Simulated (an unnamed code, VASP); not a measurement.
Two plane-wave programs on ZnSiP2

```
CELL_PARAMETERS angstrom
1.89249 1.09263 6.16474
-1.89249 1.09263 6.16474
0.00000 -2.18526 6.16474
ATOMIC_POSITIONS crystal
Zn 0.00673 0.00673 0.00673
Si 0.49240 0.49240 0.49240
P 0.37532 0.37532 0.37532
P 0.87556 0.87556 0.87556
```

Alike in both runs: task single point; functional PBE; k mesh 6 × 6 × 6; occupations methfessel-paxton of order 1, width 0.2 eV; no spin polarisation.

```csv
,VASP,unnamed code
version,VASP 6.6.1,unnamed code
potentials or method,"VASP PAW PBE potentials, release 64 (Zn, Si, P)",plane waves
plane-wave cutoff (eV),520,420
valence electrons in the cell,26,26
```

The unnamed code gave:

* pressure (GPa): 2.0
* largest component of the traceless stress (GPa): 0.13
* rms of the force components (eV/Å): 0.060

Task: What did VASP give for the same quantities?

Result: Pressure (GPa): 2.0; largest component of the traceless stress (GPa): 0.11; rms of the force components (eV/Å): 0.052.

Atom by atom the forces differ by 0.010 eV/Å (rms over components). The functional is the same, so the differences come from potentials, cutoffs and numerics.

How long it took:

|  | VASP | unnamed code |
| --- | --- | --- |
| wall time | not given | 1.8 s |
| run on | 1 core | 4 threads |
| processor | Intel Xeon Platinum 8488C (Sapphire Rapids) | not recorded |
| launch command | `mpirun -np 1 vasp_std > vasp.out` | `dft run input.yaml --threads 4 --pin off --max-ram 3686MiB --backend cpu --events-out ev --progress --plain --runs-dir out` |

Each run was timed once on a shared host, so it is rough. A run may also have computed things that aren't shown. The unnamed code was a development build.
